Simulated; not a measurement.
**Migration: a Ga vacancy in zincblende GaP, 63 atoms, charge −3**

Level of theory: DFT, PBEsol, PAW, plane waves.

Command:

```sh
dft run in.yaml --threads 8 --pin off --max-ram 118750MiB --runs-dir r --events-out ev --progress --plain --backend cuda --devices 0, --max-vram 170GiB
```

The input less its lattice and atoms:

```yaml
crystal:
  symmetry: { detect: false }
kpoints:
  mp_grid: { grid: [1, 1, 1], shift: [0.25, 0.25, 0.25] }
hamiltonian:
  xc: pbesol
total_charge: -3
scf:
  occupations: { method: fermi_dirac, width: 0.01 }
neb:
  images: 5
  f_tol: 0.06
  max_iterations: 90
  relax_end_points: true
```

First end, relaxed:

```xyz
63
Lattice="10.8770 0.0000 0.0000 0.0000 10.8770 0.0000 0.0000 0.0000 10.8770" Properties=species:S:1:pos:R:3 pbc="T T T"
Ga    0.0023   10.8764    0.0069
Ga   10.8713   10.8693    5.4524
Ga   10.8710    5.4476    0.0000
Ga   10.8762    5.4373    5.4437
Ga    5.4471   10.8700   10.8762
Ga    5.4387   10.8734    5.4434
Ga    5.4385    5.4371    0.0041
Ga    2.7419    2.7395    0.0222
Ga    2.8005    2.7982    5.5383
Ga    2.7283    8.1481    0.0002
Ga    2.7747    8.1023    5.3702
Ga    8.1507    2.7269   10.8766
Ga    8.1060    2.7716    5.3699
Ga    8.1417    8.1389   10.8696
Ga    8.0606    8.0585    5.5073
Ga    2.7403    0.0185    2.7465
Ga    2.7279   10.8727    8.1546
Ga    2.8001    5.5322    2.8054
Ga    2.7733    5.3647    8.1103
Ga    8.1489   10.8727    2.7325
Ga    8.1401   10.8663    8.1457
Ga    8.1023    5.3657    2.7794
Ga    8.0595    5.5015    8.0648
Ga    0.0178    2.7411    2.7445
Ga   10.8738    2.7275    8.1542
Ga   10.8728    8.1489    2.7327
Ga   10.8662    8.1400    8.1437
Ga    5.5345    2.7992    2.8046
Ga    5.3667    2.7733    8.1072
Ga    5.3656    8.1043    2.7768
Ga    5.5038    8.0598    8.0648
P     1.3654    1.3646    1.3696
P     1.3650    1.3639    6.7943
P     1.3652    6.7890    1.3697
P     1.3793    6.7916    6.7970
P     6.7901    1.3642    1.3690
P     6.7930    1.3779    6.7965
P     6.7926    6.7921    1.3832
P     6.5908    6.5901    6.5954
P     4.0927    4.0915    1.4027
P     4.2276    4.2284    6.7001
P     4.0800    9.5200    1.3653
P     4.0767    9.4947    6.7972
P     9.5188    4.0812    1.3659
P     9.4957    4.0756    6.7969
P     9.5079    9.5069    1.3568
P     9.4870    9.4873    6.7768
P     4.0937    1.3965    4.0976
P     4.0822    1.3600    9.5236
P     4.2301    6.6947    4.2328
P     4.0777    6.7909    9.5005
P     9.5212    1.3594    4.0849
P     9.5092    1.3508    9.5128
P     9.4963    6.7908    4.0816
P     9.4886    6.7710    9.4917
P     1.3979    4.0913    4.0974
P     1.3607    4.0803    9.5258
P     1.3612    9.5186    4.0865
P     1.3521    9.5067    9.5127
P     6.6952    4.2272    4.2346
P     6.7922    4.0756    9.5002
P     6.7924    9.4944    4.0812
P     6.7723    9.4870    9.4930
```

The last end differs by the jump below and was relaxed too.

Atom 15 (Ga) jumps. The converged band:

```csv
image,path length (Å),energy (eV),x of the mover (Å),y (Å),z (Å)
0,0.00,0.000,8.061,8.059,5.507
1,0.87,0.557,7.673,7.672,5.349
2,1.73,1.635,7.149,7.148,5.065
3,2.60,1.898,6.589,6.588,4.940
4,3.35,1.572,6.151,6.149,5.054
5,4.10,0.447,5.773,5.772,5.314
6,4.86,0.000,5.521,5.519,5.538
```

Highest image (3):

```
Ga P
1.0
    10.87698    0.00000    0.00000
     0.00000   10.87698    0.00000
     0.00000    0.00000   10.87698
Ga P
31 32
Direct
  0.99942 0.99931 0.00106
  0.99175 0.99165 0.50887
  0.00845 0.50219 0.99824
  0.99626 0.50380 0.49631
  0.50230 0.00835 0.99825
  0.50391 0.99615 0.49631
  0.50206 0.50195 0.99833
  0.25234 0.25224 0.00057
  0.25325 0.25314 0.51480
  0.24220 0.74858 0.00355
  0.25621 0.75055 0.49944
  0.74869 0.24210 0.00355
  0.75065 0.25610 0.49944
  0.75138 0.75127 0.99902
  0.60581 0.60571 0.45419
  0.25065 0.00268 0.25254
  0.24902 0.00056 0.75335
  0.25864 0.50184 0.25948
  0.25963 0.49767 0.74048
  0.74676 0.99051 0.26180
  0.75652 0.99365 0.73877
  0.76538 0.49643 0.23866
  0.75310 0.50056 0.75612
  0.00279 0.25055 0.25254
  0.00067 0.24892 0.75335
  0.99062 0.74666 0.26180
  0.99376 0.75642 0.73877
  0.50194 0.25854 0.25948
  0.49777 0.25953 0.74048
  0.49654 0.76527 0.23866
  0.50066 0.75300 0.75612
  0.12575 0.12565 0.12502
  0.12093 0.12082 0.62706
  0.12373 0.62446 0.13688
  0.12650 0.62577 0.62253
  0.62457 0.12363 0.13688
  0.62588 0.12640 0.62253
  0.62677 0.62667 0.12400
  0.58495 0.58485 0.65965
  0.37745 0.37734 0.12674
  0.38984 0.38974 0.60776
  0.36947 0.88364 0.11511
  0.37666 0.87768 0.62794
  0.88374 0.36937 0.11511
  0.87778 0.37656 0.62794
  0.87472 0.87462 0.12881
  0.85568 0.85558 0.60634
  0.37465 0.12819 0.37963
  0.37713 0.13106 0.87121
  0.39090 0.63429 0.37333
  0.36950 0.62756 0.87909
  0.87538 0.12449 0.37756
  0.87261 0.12075 0.87398
  0.85622 0.62591 0.38457
  0.88085 0.62769 0.87568
  0.12830 0.37455 0.37962
  0.13116 0.37703 0.87121
  0.12459 0.87527 0.37756
  0.12085 0.87251 0.87398
  0.63440 0.39080 0.37334
  0.62767 0.36939 0.87909
  0.62601 0.85611 0.38457
  0.62780 0.88075 0.87568
```

Task: What are the barriers forward and back?

Result: 1.898 eV forward and 1.898 eV back, at the single k point (¼, ¼, ¼) without its symmetry partners and without charge corrections. The one k point singles out an axis, so the ends can be distorted along it and jumps that symmetry makes equal can differ. At the first end the four neighbours lie 2.00, 2.12, 2.12, 2.13 Å from the vacant site; one stands apart, as that axis makes it, so a match with measurement can be chance. The highest image climbed; that it is a first-order saddle isn't proved.

Time: 34 s of wall time on one NVIDIA GB200 with 8 processor threads, on a host shared with other runs; peak host memory 2.7 GiB.
